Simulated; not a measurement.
# Transmission past a defect: Al wire along [100], 5 atoms a period, Mn in place of one Al

What does the defect do to the conductance?

Method: DFT PBE, plane waves, PAW; relaxation of a wire's period, in the first sound run; inputs show where later runs differ.

### 1. The structure

The cell holds 5 atoms: 5 Al. Its edges and angles: a = 10.840 Å, b = 10.840 Å, c = 4.040 Å, α = 90.0°, β = 90.0°, γ = 90.0°. Vacuum lies along a and b. The structure's axis is c.

### 2. The relaxed wire

Band widths follow the bond lengths, so the wire is relaxed first. The atoms and the third cell vector are free; the box across stays fixed as vacuum. A Fermi-Dirac smearing is set since the result may be a metal. The pressure printed is a third of the stress's trace over the whole box, vacuum included; only the stress along the axis is relaxed.

input.yaml reads:

```yaml
crystal:
  lattice:
    - [10.84, 0.0, 0.0]
    - [0.0, 10.84, 0.0]
    - [0.0, 0.0, 4.04]
  atoms:
    - { symbol: Al, position: [0.5, 0.5, 0.0] }
    - { symbol: Al, position: [0.313653137, 0.5, 0.5] }
    - { symbol: Al, position: [0.5, 0.313653137, 0.5] }
    - { symbol: Al, position: [0.5, 0.686346863, 0.5] }
    - { symbol: Al, position: [0.686346863, 0.5, 0.5] }
kpoints:
  mp_grid: { grid: [1, 1, 20] }
scf:
  occupations: { method: fermi_dirac, width: 0.05 }
hamiltonian:
  xc: pbe
relax:
  cell: { fix: [a, b, alpha, beta, gamma] }
  max_steps: 60
```

Started as:

```console
$ dft run input.yaml --threads 4 --pin off --max-ram 16384MiB --backend cpu --events-out ev --progress --plain --runs-dir out
```

Numbers of over 12 decimals in the logs are rounded to 6 here.

Output:

```text
Engine: dft, aarch64-unknown-linux-gnu
Pseudopotentials: kind: paw
Pseudopotential: Al, paw, valence charge 3, recommended cutoff 420 eV (normal), Al.paw
Functional definition: PBE
  parameter kappa = 0.804
  parameter beta = 0.066725
  exchange = pbe_x(kappa = kappa, mu = beta*pi^2/3)
  correlation = pbe_c(beta = beta)
Crystal: 5 atoms, lattice volume = 474.723 Å³
Basis set: ecut = 420 eV, 9341 PW (Γ), exchange–correlation on 150×150×60 points (8 copies of the dense FFT grid, shifted against one another)
Bands: 13, of which v1, the nominal top of the filled ones, is band 8 counted from 1 (7 counted from 0)
Symmetry: 16 space group operations
Space group: P4/mmm (ITA 123), of the structure as read, at distance tolerance 7.8e-5 Å
k-points: 11 of 20
Non-local potential: Al, projectors of the file, l = 0: 2, l = 1: 2, l = 2: 1
PAW form: soft (Blöchl's): semilocal exchange-correlation on the pseudo side does not see the compensation charge
PAW one-centre angular grid: Al, 110 points (default); XC on 64 Gauss nodes
Initial density: superposition of atomic densities (neutral atoms: chi_scale 0, normalization atom), corrected by the library's trained network
Initial wavefunctions: pseudopotential atomic-orbital guess
Functional: x = pbe(κ = 0.804, μ = 0.219515), c = pbe(β = 0.066725)
SCF iter   1: F=—  HF=-2682.153807 eV  |F-HF|=—  |Δ(HF+E_count)|=         —  Δρ=1.15e-3  dr2=2.09e-2  ethr=1.77e-3  ⟨swp⟩=9.2  Hψ=1141  notcnv=0
preconditioner: auto → LDOS  [metal: Δε(μ)=0.125 eV  Ē_g=4.708 eV  σ=0.050 eV  W_gap=0.43  n_scr=20 (ndim 8)  ℏωp=6.6 eV  f_vac=0.449  D(μ)=3.41/eV (n_scr^D=8)  β→1.0]
SCF iter   2: F=—  HF=-2682.160767 eV  |F-HF|=—  |Δ(HF+E_count)|=   6.96e-3  Δρ=6.21e-4  dr2=8.51e-3  ethr=1.40e-4  ⟨swp⟩=2.7  Hψ=385  notcnv=0
SCF iter   3: F=—  HF=-2682.159405 eV  |F-HF|=—  |Δ(HF+E_count)|=   1.36e-3  Δρ=1.20e-4  dr2=1.62e-4  ethr=5.68e-5  ⟨swp⟩=2.0  Hψ=232  notcnv=0
SCF iter   4: F=—  HF=-2682.159641 eV  |F-HF|=—  |Δ(HF+E_count)|=   2.36e-4  Δρ=2.38e-5  dr2=5.57e-6  ethr=1.08e-6  ⟨swp⟩=2.1  Hψ=229  notcnv=0
SCF iter   5: F=—  HF=-2682.159443 eV  |F-HF|=—  |Δ(HF+E_count)|=   1.98e-4  Δρ=4.71e-6  dr2=2.37e-7  ethr=3.71e-8  ⟨swp⟩=2.1  Hψ=227  notcnv=0
SCF iter   6: F=-2682.159443 eV  HF=-2682.159443 eV  |F-HF|=2.73e-9  |Δ(HF+E_count)|=   1.05e-7  Δρ=8.54e-7  dr2=7.60e-9  ethr=6.67e-10  ⟨swp⟩=5.0  Hψ=518  notcnv=0
SCF 1 converged in 6 iterations: F = -2682.159443 eV  dr2 = 7.60e-9
  greatest PAW one-centre occupation: 0.535 electrons in one spin orbital (limit 2), on the Al atom at site 4 (counted from 0), in its partial waves of l = 0
relax step   1: F+E_penalty+E_count = -2682.15944263 eV  Δ(F+E_penalty+E_count) = +0.000e0 eV  max|allowed force component| = 7.133e-1 eV/Å  Δτ_max = 0.0000 Å  P = -1.146 GPa  Ω = 474.723 Å³  fix = [a, b, alpha, beta, gamma]  reactions: a -1.135, b -1.135 GPa  (6 SCF iters, dr2 threshold 1.00e-7 eV, accepted)
Crystal: 5 atoms, lattice volume = 464.719 Å³
Basis set: ecut = 420 eV, 9133 PW (Γ), exchange–correlation on 150×150×60 points (8 copies of the dense FFT grid, shifted against one another)
Initial density: handed on by an earlier stage of this run
Initial wavefunctions: those handed on with the density
iter 1 solved again at ethr=8.04e-4 eV; its pass at ethr=3.10e-3 eV (dr2=1.21e-1 eV) is discarded
SCF iter   1: F=—  HF=-2682.410605 eV  |F-HF|=—  |Δ(HF+E_count)|=         —  Δρ=2.36e-3  dr2=1.30e-1  ethr=8.04e-4  ⟨swp⟩=1.0  Hψ=1285  notcnv=0
eigensolver tolerance schedule calibrated: the retry pair's looser diagonalisation under-reported the residual by θ = 0.07 (0.13/decade); ethr = c·dr2/N_el runs at the constant in force after the calibration composes with the one it found (an armed cap, an earlier calibration), c = 6.2e-2
preconditioner: auto → LDOS  [metal: Δε(μ)=0.067 eV  Ē_g=5.006 eV  σ=0.050 eV  W_gap=0.32  n_scr=20 (ndim 8)  ℏωp=6.7 eV  f_vac=0.493  D(μ)=3.67/eV (n_scr^D=12)  β→1.0]
SCF iter   2: F=—  HF=-2682.378980 eV  |F-HF|=—  |Δ(HF+E_count)|=   3.16e-2  Δρ=1.51e-3  dr2=3.02e-2  ethr=5.41e-4  ⟨swp⟩=3.0  Hψ=324  notcnv=0
SCF iter   3: F=—  HF=-2682.376677 eV  |F-HF|=—  |Δ(HF+E_count)|=   2.30e-3  Δρ=2.96e-4  dr2=1.64e-3  ethr=1.25e-4  ⟨swp⟩=2.9  Hψ=370  notcnv=0
SCF iter   4: F=—  HF=-2682.376582 eV  |F-HF|=—  |Δ(HF+E_count)|=   9.48e-5  Δρ=5.78e-5  dr2=3.86e-5  ethr=6.80e-6  ⟨swp⟩=2.5  Hψ=220  notcnv=0
SCF iter   5: F=—  HF=-2682.376437 eV  |F-HF|=—  |Δ(HF+E_count)|=   1.45e-4  Δρ=7.98e-6  dr2=4.73e-7  ethr=2.08e-9  ⟨swp⟩=4.3  Hψ=664  notcnv=0
SCF iter   6: F=-2682.376437 eV  HF=-2682.376437 eV  |F-HF|=1.16e-8  |Δ(HF+E_count)|=   4.86e-7  Δρ=1.16e-6  dr2=9.69e-9  ethr=1.97e-9  ⟨swp⟩=3.0  Hψ=537  notcnv=0
SCF 2 converged in 6 iterations: F = -2682.376437 eV  dr2 = 9.69e-9
  greatest PAW one-centre occupation: 0.533 electrons in one spin orbital (limit 2), on the Al atom at site 4 (counted from 0), in its partial waves of l = 0
relax step   2: F+E_penalty+E_count = -2682.37643733 eV  Δ(F+E_penalty+E_count) = -2.170e-1 eV  max|allowed force component| = 3.636e-2 eV/Å  Δτ_max = 0.1114 Å  P = -0.216 GPa  Ω = 464.719 Å³  energy of the carried Pulay correction = +5.330e-4 eV  fix = [a, b, alpha, beta, gamma]  reactions: a -0.092, b -0.092 GPa  (6 SCF iters, dr2 threshold 5.00e-7 eV, accepted)
Crystal: 5 atoms, lattice volume = 455.910 Å³
Basis set: ecut = 420 eV, 8957 PW (Γ), exchange–correlation on 150×150×60 points (8 copies of the dense FFT grid, shifted against one another)
iter 1 solved again at ethr=5.04e-5 eV; its pass at ethr=3.10e-3 eV (dr2=7.56e-3 eV) is discarded
SCF iter   1: F=—  HF=-2682.399685 eV  |F-HF|=—  |Δ(HF+E_count)|=         —  Δρ=5.91e-4  dr2=7.66e-3  ethr=5.04e-5  ⟨swp⟩=1.0  Hψ=1251  notcnv=0
preconditioner: auto → LDOS  [metal: Δε(μ)=0.145 eV  Ē_g=4.981 eV  σ=0.050 eV  W_gap=0.49  n_scr=20 (ndim 8)  ℏωp=6.7 eV  f_vac=0.488  D(μ)=3.33/eV (n_scr^D=8)  β→1.0]
SCF iter   2: F=—  HF=-2682.397982 eV  |F-HF|=—  |Δ(HF+E_count)|=   1.70e-3  Δρ=3.31e-4  dr2=1.52e-3  ethr=5.04e-5  ⟨swp⟩=2.0  Hψ=189  notcnv=0
SCF iter   3: F=—  HF=-2682.397810 eV  |F-HF|=—  |Δ(HF+E_count)|=   1.72e-4  Δρ=8.31e-5  dr2=1.22e-4  ethr=1.02e-5  ⟨swp⟩=2.2  Hψ=204  notcnv=0
SCF iter   4: F=—  HF=-2682.397661 eV  |F-HF|=—  |Δ(HF+E_count)|=   1.49e-4  Δρ=2.21e-5  dr2=5.68e-6  ethr=8.16e-7  ⟨swp⟩=2.5  Hψ=220  notcnv=0
SCF iter   5: F=-2682.397661 eV  HF=-2682.397661 eV  |F-HF|=7.57e-9  |Δ(HF+E_count)|=   2.03e-7  Δρ=2.72e-6  dr2=6.32e-8  ethr=3.33e-9  ⟨swp⟩=3.9  Hψ=609  notcnv=0
SCF 3 converged in 5 iterations: F = -2682.397661 eV  dr2 = 6.32e-8
relax step   3: F+E_penalty+E_count = -2682.39766097 eV  Δ(F+E_penalty+E_count) = -2.122e-2 eV  max|allowed force component| = 4.149e-2 eV/Å  Δτ_max = 0.0086 Å  P = -0.128 GPa  Ω = 455.910 Å³  energy of the carried Pulay correction = +1.012e-3 eV  fix = [a, b, alpha, beta, gamma]  reactions: a -0.086, b -0.086 GPa  (5 SCF iters, dr2 threshold 5.00e-7 eV, accepted)
[...]
relax step   4: F+E_penalty+E_count = -2682.40614688 eV  Δ(F+E_penalty+E_count) = -8.486e-3 eV  max|allowed force component| = 1.887e-2 eV/Å  Δτ_max = 0.0160 Å  P = -0.108 GPa  Ω = 447.516 Å³  energy of the carried Pulay correction = +1.477e-3 eV  fix = [a, b, alpha, beta, gamma]  reactions: a -0.119, b -0.119 GPa  (6 SCF iters, dr2 threshold 1.13e-7 eV, accepted)
[...]
relax step   5: F+E_penalty+E_count = -2682.40991655 eV  Δ(F+E_penalty+E_count) = -3.770e-3 eV  max|allowed force component| = 1.119e-2 eV/Å  Δτ_max = 0.0118 Å  P = -0.099 GPa  Ω = 441.591 Å³  energy of the carried Pulay correction = +1.810e-3 eV  fix = [a, b, alpha, beta, gamma]  reactions: a -0.132, b -0.132 GPa  (6 SCF iters, dr2 threshold 2.22e-8 eV, accepted)
[...]
relax step   6: F+E_penalty+E_count = -2682.40884462 eV  Δ(F+E_penalty+E_count) = +1.072e-3 eV  max|allowed force component| = 3.395e-2 eV/Å  Δτ_max = 0.0098 Å  P = -0.092 GPa  Ω = 437.104 Å³  energy of the carried Pulay correction = +2.065e-3 eV  fix = [a, b, alpha, beta, gamma]  (6 SCF iters, dr2 threshold 7.83e-9 eV, rejected (line search))
[...]
relax step   7: F+E_penalty+E_count = -2682.41017869 eV  Δ(F+E_penalty+E_count) = -2.621e-4 eV  max|allowed force component| = 2.476e-3 eV/Å  Δτ_max = 0.0023 Å  P = -0.100 GPa  Ω = 440.609 Å³  energy of the carried Pulay correction = +1.865e-3 eV  fix = [a, b, alpha, beta, gamma]  reactions: a -0.145, b -0.145 GPa  (7 SCF iters, accepted)
Basis set: ecut = 420 eV, 8629 PW (Γ), exchange–correlation on 150×150×54 points (8 copies of the dense FFT grid, shifted against one another)
Initial wavefunctions: pseudopotential atomic-orbital guess (no wavefunctions were taken with the density)
iter 1 solved again at ethr=8.44e-7 eV; its pass at ethr=3.10e-3 eV (dr2=1.27e-4 eV) is discarded
SCF iter   1: F=—  HF=-2682.409264 eV  |F-HF|=—  |Δ(HF+E_count)|=         —  Δρ=1.74e-5  dr2=1.27e-7  ethr=8.44e-7  ⟨swp⟩=3.6  Hψ=1558  notcnv=0
eigensolver tolerance schedule: the retry pair's looser diagonalisation over-reported the residual by 999.70 of it (diagonalisation noise at 0.37 of the residual, at the tolerance the schedule requests for it); recorded, not acted on — ethr = c·dr2/N_el stays at c = 1.0e-1
preconditioner: auto → LDOS  [insulator: Δε(μ)=0.180 eV  Ē_g=4.984 eV  σ=0.050 eV  W_gap=0.70  n_scr=20 (ndim 8)  ℏωp=6.9 eV  f_vac=0.485  D(μ)=2.10/eV (n_scr^D=8)  ε∞_Penn≈2.9  β→1.0]
SCF iter   2: F=—  HF=-2682.409165 eV  |F-HF|=—  |Δ(HF+E_count)|=   9.93e-5  Δρ=1.26e-6  dr2=1.75e-8  ethr=8.43e-10  ⟨swp⟩=3.4  Hψ=313  notcnv=0
SCF iter   3: F=—  HF=-2682.409165 eV  |F-HF|=—  |Δ(HF+E_count)|=   2.37e-9  Δρ=4.72e-7  dr2=4.37e-9  ethr=1.16e-10  ⟨swp⟩=2.1  Hψ=205  notcnv=0
SCF iter   4: F=-2682.409165 eV  HF=-2682.409165 eV  |F-HF|=3.64e-12  |Δ(HF+E_count)|=  1.11e-10  Δρ=6.82e-8  dr2=4.34e-11  ethr=1.00e-12  ⟨swp⟩=4.9  Hψ=665  notcnv=0
SCF 8 converged in 4 iterations: F = -2682.409165 eV  dr2 = 4.34e-11
relax step   8: F+E_penalty+E_count = -2682.40916460 eV  Δ(F+E_penalty+E_count) = +1.014e-3 eV  max|allowed force component| = 2.441e-3 eV/Å  Δτ_max = 0.0000 Å  P = -0.105 GPa  Ω = 440.609 Å³  fix = [a, b, alpha, beta, gamma]  reactions: a -0.148, b -0.148 GPa  stress off target by 1.90e-2 GPa on what of the cell is left free  SCF on the basis re-selected at this cell (its energy is not comparable with the rows above)  (4 SCF iters)
basis re-selected at this cell: Δ(F+E_penalty+E_count) = +1.014e-3 eV, ΔP = -0.004 GPa vs the last step (what re-selecting the basis moved, of the pressure what is left beyond the Pulay correction that the steps carried, after the strain that the cell walked since its last selection, with what the two solves' SCF thresholds leave and, on support functions, any second-order correction that the steps lacked; it is no measure of the basis error at this ecutwfc). The dense FFT grid was sized anew with the basis: this SCF ran on 75×75×27 points, the steps before it on 75×75×30, so part of this shift can come from that change (see relax.cell in the input reference). [rest of the remark cut]
SCF converged after 4 iterations
Free energy (F): -2682.409165 eV
Harris-Foulkes:  -2682.409165 eV  (|F-HF|=3.64e-12)
Internal energy: -2682.390365 eV  (E = F + TS)
E sigma→0 (E₀):  -2682.399765 eV
Entropy (-TS):   -0.018800 eV (-3.760 meV/atom)
Fermi energy:    -1.946984 eV
--- Per-component energies (eV) ---
  E_band       = -77.038534
  E_kinetic    = 96.921120
  E_local      = -714.166740  (includes V_loc(G=0)·N_el)
  E_nonlocal   = 56.351196
  E_hartree    = 316.151434
  E_xc         = -188.049472
  E_vxc        = -130.165922  (∫ρ·V_xc dr)
  E_paw        = -2336.478082  (= ΣΔE_a)
  E_vpaw       = -18.280930  (= ΣTr[D̂ρ^β])
  E_aug_tail   = -0.000010  (compensation charges beyond the density's cutoff)
  E_ewald      = 86.880189
  E_smearing   = -0.018800  (= −TS)
  E_closure    = -0.000000  (closes the sum)
  Σ components = -2682.409165   (vs F -2682.409165, Δ=0.00e0)
--- Forces (eV/Å), atoms counted from 1 ---
  atom   1  Al     0.00000000     0.00000000     0.00000000
  atom   2  Al    -0.00244053     0.00000000     0.00000000
  atom   3  Al     0.00000000    -0.00244053     0.00000000
  atom   4  Al     0.00000000     0.00244053     0.00000000
  atom   5  Al     0.00244053     0.00000000     0.00000000
  max |Σ_I F_I| component: 4.34e-19 eV/Å
--- Stress (GPa, compression-positive) ---
       -0.147608       0.000000       0.000000
        0.000000      -0.147608       0.000000
        0.000000       0.000000      -0.018985
  P = ⅓ Tr σ = -0.1047 GPa (-1.047 kbar)
--- Relaxed structure (7 steps of the walk, 6 accepted, 1 SCFs on fresh bases) ---
  F+E_penalty+E_count = -2682.40916460 eV   max|allowed force component| = 2.441e-3 eV/Å   (the final SCF, on the basis selected at the relaxed cell)
  cell:  # Å, volume = 440.6088 Å³
    - [10.84, 0.0, 0.0]
    - [0.0, 10.84, 0.0]
    - [0.0, 0.0, 3.749683]
  atoms:
    - { symbol: Al, position: [0.5, 0.5, 0.0] }
    - { symbol: Al, position: [0.320363, 0.5, 0.500000] }
    - { symbol: Al, position: [0.5, 0.320363, 0.500000] }
    - { symbol: Al, position: [0.5, 0.679637, 0.500000] }
    - { symbol: Al, position: [0.679637, 0.5, 0.500000] }
```

It took 11 s on 4 threads of Arm Neoverse V1, shared host; peak memory 0.65 GiB.

Step by step:

```csv
step,energy less that of the first step (eV),largest force component (eV/Å),pressure (GPa),volume (Å³)
1,0.0000,0.7133,-1.15,474.72
2,-0.2170,0.0364,-0.22,464.72
3,-0.2382,0.0415,-0.13,455.91
4,-0.2467,0.0189,-0.11,447.52
5,-0.2505,0.0112,-0.10,441.59
6,-0.2494,0.0339,-0.09,437.10
7,-0.2507,0.0025,-0.10,440.61
8*,-0.2497,0.0024,-0.10,440.61
```

Relaxation steps marked * repeat the geometry before them on a plane-wave basis chosen anew for their cell, so energy and pressure can jump there. Relaxation step 6 was tried and not accepted.

Forces are held to the 16 operations that the run works with; a distortion that breaks them can't arise in this run.

```csv
cell as run,before,after,change
c (Å),4.040,3.750,-7.2 %
```

The atoms that moved most (Å, along periodic axes as changes of fractional coordinates times the final cell, across vacuum about the mean position):

```csv
atom,dx,dy,dz,length
Al2,0.073,0.000,0.000,0.073
Al3,0.000,0.073,0.000,0.073
Al4,0.000,-0.073,0.000,0.073
Al5,-0.073,0.000,0.000,0.073
```

This step gave:

```
energy at zero smearing    : -2682.3998 eV
cell length along the wire : 3.750 Å
```

The cell's length comes to 3.750 Å with spin left out.

(Part 1 of 4 ends here.)

[Logs are printed without paths, hosts, clocks, repeated set-up lines and the standing remarks that a program may print on its own settings, such as how far it seeks lower states.]

[Hosts, paths, dates, database ids (printed as entryN), source tags and the programs' standing remarks are cut or masked in the printed files.]
